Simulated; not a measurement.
The calculation used an electronic-structure code, DFT PBE, scalar-relativistic, plane waves, PAW. All cells share a 420 eV cutoff and Γ-centred k meshes spaced at most about 0.3 Å⁻¹ (about 0.25 or finer for metals, 2π included). No spin polarisation in the final relaxations.

Each of these unrelaxed guesses is relaxed in cell and atoms within its symmetry. A guess keeps its type if space group and coordination stay and the shape of the cell changes little (axis ratios within about 15 %, angles within 6°); the volume may change.

1. Zr2H3

```cif
data_structure
_symmetry_space_group_name_H-M 'Pm-3m'
_symmetry_Int_Tables_number 221
_cell_length_a 3.8550
_cell_length_b 3.8550
_cell_length_c 3.8550
_cell_angle_alpha 90.000
_cell_angle_beta 90.000
_cell_angle_gamma 90.000
_cell_volume 57.29
loop_
_atom_site_label
_atom_site_type_symbol
_atom_site_symmetry_multiplicity
_atom_site_Wyckoff_symbol
_atom_site_fract_x
_atom_site_fract_y
_atom_site_fract_z
_atom_site_occupancy
Zr1 Zr 1 b 0.50000 0.50000 0.50000 1
Zr2 Zr 1 a 0.00000 0.00000 0.00000 1
H1 H 3 d 0.50000 0.00000 0.00000 1
```

2. Ca2ZrN2

```cif
data_structure
_symmetry_space_group_name_H-M 'P-3m1'
_symmetry_Int_Tables_number 164
_cell_length_a 4.1345
_cell_length_b 4.1345
_cell_length_c 6.6782
_cell_angle_alpha 90.000
_cell_angle_beta 90.000
_cell_angle_gamma 120.000
_cell_volume 98.86
loop_
_atom_site_label
_atom_site_type_symbol
_atom_site_symmetry_multiplicity
_atom_site_Wyckoff_symbol
_atom_site_fract_x
_atom_site_fract_y
_atom_site_fract_z
_atom_site_occupancy
Ca1 Ca 2 d 0.66667 0.33333 0.73303 1
Zr1 Zr 1 a 0.00000 0.00000 0.00000 1
N1 N 2 d 0.66667 0.33333 0.35971 1
```

3. Si3BTe2

```cif
data_structure
_symmetry_space_group_name_H-M 'P4/mmm'
_symmetry_Int_Tables_number 123
_cell_length_a 3.5986
_cell_length_b 3.5986
_cell_length_c 11.3949
_cell_angle_alpha 90.000
_cell_angle_beta 90.000
_cell_angle_gamma 90.000
_cell_volume 147.56
loop_
_atom_site_label
_atom_site_type_symbol
_atom_site_symmetry_multiplicity
_atom_site_Wyckoff_symbol
_atom_site_fract_x
_atom_site_fract_y
_atom_site_fract_z
_atom_site_occupancy
Si1 Si 2 h 0.50000 0.50000 0.17872 1
Si2 Si 1 d 0.50000 0.50000 0.50000 1
B1 B 1 a 0.00000 0.00000 0.00000 1
Te1 Te 2 g 0.00000 0.00000 0.33344 1
```

4. Nb2Te6Mo

```cif
data_structure
_symmetry_space_group_name_H-M 'P-3m1'
_symmetry_Int_Tables_number 164
_cell_length_a 3.7238
_cell_length_b 3.7238
_cell_length_c 21.4638
_cell_angle_alpha 90.000
_cell_angle_beta 90.000
_cell_angle_gamma 120.000
_cell_volume 257.75
loop_
_atom_site_label
_atom_site_type_symbol
_atom_site_symmetry_multiplicity
_atom_site_Wyckoff_symbol
_atom_site_fract_x
_atom_site_fract_y
_atom_site_fract_z
_atom_site_occupancy
Nb1 Nb 2 c 0.00000 0.00000 0.83333 1
Te1 Te 2 d 0.66667 0.33333 0.08188 1
Te2 Te 2 d 0.66667 0.33333 0.41521 1
Te3 Te 2 d 0.66667 0.33333 0.74854 1
Mo1 Mo 1 b 0.00000 0.00000 0.50000 1
```

Problem. Which keep their type?

Solution. Guesses 1 and 4 keep their type.

```tsv
guess	kept	start group	end group	V start (Å³/atom)	V end	b/a and c/a, end over start	nearest neighbours start	nearest neighbours end
1	yes	Pm-3m	Pm-3m	11.5	10.8	1.00, 1.00	H 2, Zr 6/12	H 2, Zr 6/12
2	no	P-3m1	P-3m1	19.8	17.4	1.00, 1.64	Ca 4, N 4, Zr 12	Ca 3, N 6, Zr 6
3	no	P4/mmm	P4/mmm	24.6	20.0	1.00, 1.41	B 12, Si 8/12, Te 8	B 8, Si 5/12, Te 8
4	yes	P-3m1	P-3m1	28.6	28.8	1.00, 1.08	Mo 6, Nb 6, Te 3	Mo 6, Nb 6, Te 3
```

Neighbours count within 15 % of an atom's shortest distance; end groups are read at 0.02 Å (0.05 Å in metals).

Weakly bound directions are ill-defined at this level, which has no dispersion term (Si3BTe2 P4/mmm, Nb2Te6Mo P-3m1). Spin–orbit coupling, which can matter for Te, is left out. In Si3BTe2 P4/mmm an odd number of electrons in the primitive cell allows no gap without spin; a larger cell or a magnetic state could open one. A magnetic state wasn't ruled out in cells without spin, among them Si3BTe2 P4/mmm. Cells relaxed within their symmetry can be saddle points.

In counts of neighbours, a slash parts the counts of unlike sites.

Run times: 4 of the runs behind this (PBE cell relaxation; inputs of 5 to 9 atoms) took 9.9 s to 2.8 min of wall time each, on one thread of various AMD EPYC and Intel Xeon processors. Launch command: `dft run input.yaml --threads 1 --pin off --max-ram 2560MiB --backend cpu --events-out ev --progress --plain --runs-dir out`. The hosts were shared, and the program was a development build.
